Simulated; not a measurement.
Level of theory: DFT PBE, scalar-relativistic, plane waves, PAW. Cutoff 420 eV, Γ-centred 6×6×6 mesh (8-atom cell), Gaussian smearing of 0.01 eV, no spin polarisation.

The zero of energy is the elements' standard structures at the same level; no fitted shifts are applied.

Q: Suggest a trial structure for a cubic narrow-gap semiconductor with formula TePb4Se3, with a gap near 0.3 eV, a formation energy near −0.50 eV/atom and a density near 7.86 g/cm³, in a cell of 8 atoms. Its symmetry should be Pm-3m (No. 221).

A: TePb4Se3, space group Pm-3m (No. 221). Around Te lie 6 Pb at 3.16 Å; Pb on a site of symmetry 4/mmm has 2 Te at 3.16 Å and 4 Se at 3.16 Å; Pb on a site of symmetry m-3m is surrounded by 6 Se at 3.16 Å; Se is surrounded by 6 Pb at 3.16 Å.

```xyz
8
Lattice="6.3177 0.0000 0.0000 0.0000 6.3177 0.0000 0.0000 0.0000 6.3177" Properties=species:S:1:pos:R:3 pbc="T T T"
Te    0.0000    0.0000    0.0000
Pb    0.0000    3.1588    0.0000
Pb    3.1588    3.1588    3.1588
Pb    0.0000    0.0000    3.1588
Pb    3.1588    0.0000    0.0000
Se    3.1588    0.0000    3.1588
Se    3.1588    3.1588    0.0000
Se    0.0000    3.1588    3.1588
```

The volume per atom is 31.52 Å³ and the density is 7.86 g/cm³. The formation energy is −0.500 eV/atom and the gap on the 6×6×6 mesh of the 8-atom cell is 0.30 eV.

The structure comes from a generated guess, relaxed at this level; another structure or a mixture of phases may lie lower. The answer needn't be unique; the calculation gave this one.

Spin–orbit coupling, which can matter for Pb and Te, is left out. Kohn–Sham gaps at this level usually fall short of measured ones. The missing spin–orbit coupling can work the other way here. The reference forms of Se and Te are held partly by dispersion forces, which this level lacks. Small gaps are read on the mesh alone, and bands can cross between its points. Symmetry constrained the relaxation, so the result can be a saddle point.

Wall time of the runs with 8 atoms in the input, where recorded: PBE single point, 11 s; PBE cell relaxation, 2.2 min. They ran on one thread of Arm Neoverse V2. Launch command: `dft run input.yaml --threads 1 --pin off --max-ram 2560MiB --backend cpu --events-out ev --progress --plain --runs-dir out`. Each time covers all that its run computed. The hosts were shared, so the times are rough. The program was a development build.
